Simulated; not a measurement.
## PrCrO3: single point with LDA

Crystal: PrCrO3.

```xyz
5
Lattice="3.8900 0.0000 0.0000 0.0000 3.8900 0.0000 0.0000 0.0000 3.8900" Properties=species:S:1:pos:R:3 pbc="T T T"
Pr    0.0000    0.0000    0.0000
Cr    1.9450    1.9450    1.9450
O     0.0000    1.9450    1.9450
O     1.9450    1.9450    0.0000
O     1.9450    0.0000    1.9450
```

Measurements of this composition are mostly on another form, of space group No. 62.

```
Program             : unnamed code
Task                : single point
Functional          : LDA
Potentials or basis : built-in PAW
Cutoff              : 420 eV (not typed: the program's choice for these potentials)
k mesh              : 5 × 5 × 5
Occupations         : fermi-dirac, width 0.05 eV
Spin                : collinear spin, ferromagnetic start
Starting moments    : [3.5, 4.5, 0.0, 0.0, 0.0] μB
```

* Pressure: -17.7 GPa
* Band gap on the k mesh: none (metal or under the smearing width)
* Net moment: 4.91 μB per cell
* Absolute moment: 5.01 μB per cell
* Site moments: Pr +2.14; Cr +2.08; O +0.02 μB

Levels at points of the mesh, in eV from the Fermi level:
Spin up:
| k point | band 21 | band 22 | band 23 | band 24 | band 25 | band 26 | band 27 | band 28 | band 29 | band 30 |
| --- | --- | --- | --- | --- | --- | --- | --- | --- | --- | --- |
| (0.00, 0.00, 0.00) | -2.16 | -2.16 | -2.16 | -0.09 | -0.01 | -0.01 | 0.15 | 0.15 | 0.15 | 0.51 |
Spin down:
```tsv
k point	band 16	band 17	band 18	band 19	band 20	band 21	band 22	band 23	band 24	band 25
(0.00, 0.00, 0.00)	-3.76	-3.76	-2.67	-2.67	-2.67	-0.03	-0.03	-0.03	1.27	1.27
```

Run time: 7.4 s on 2 threads of Arm Neoverse V2, with other jobs on the host, peak memory 0.39 GiB.

Caveat: the magnetic or orbital state may not be the lowest; the pressure holds a Pulay correction of +1.0 GPa for the finite cutoff; spin-orbit coupling is left out, which moves the levels of the heavy elements; a cell with one magnetic atom can't hold antiferromagnetic order, which such compounds often take; without U or exact exchange the f levels are misplaced, which can close gaps and shift moments and volumes; the PAW data sets come from PBE, with cores solved anew for the run's functional, which leaves a small shift of forces and pressure. With open d or f shells a metallic result of LDA can be an artefact of self-interaction; +U or a hybrid may open a gap.
